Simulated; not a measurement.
## MoIr and its competing phases

Level of theory: DFT PBE, scalar-relativistic, plane waves, PAW. Settings: cutoff 420 eV, Γ-centred meshes spaced at most about 0.3 Å⁻¹, and about 0.25 Å⁻¹ or finer for metals (2π included), Gaussian smearing. No spin polarisation.

The zero of energy is the elements' standard structures at the same level; no fitted shifts are applied.

These are static total energies at zero pressure. These runs have no spin–orbit coupling, which can matter for Ir.

The competitors are the elements and 4 reference phases of this chemical system (from databases or known types: Mo3Ir, MoIr, MoIr3, MoIr4), relaxed at the same level; other known phases may be missing.

The candidate was reached from: NiSe type (P6_3/mmc).

```
Mo Ir
1.0
     3.90420    0.00000    0.00000
    -1.95210    3.38113    0.00000
     0.00000    0.00000    5.33148
Mo Ir
2 2
Cartesian
  0.0000 2.2541 1.3329
  1.9521 1.1270 3.9986
  0.0000 0.0000 0.0000
  0.0000 0.0000 2.6657
```

Question: Where does it stand against these competitors?

Answer: Not the lowest form: another structure of the same formula lies lower. Its formation energy is 0.450 eV/atom. The lowest competing phase at this composition is this:

```csv
phase,space group,source,share of atoms,ΔE_f (eV/atom)
MoIr,Pmma (No. 51),COD,1.0000,-0.333
```

The candidate lies 0.78 eV/atom above this phase. The candidate matches no cell in the subsets of the Crystallography Open Database and the Materials Project at hand. A phase this far over the hull is unlikely to be made. It has the nickel arsenide type.
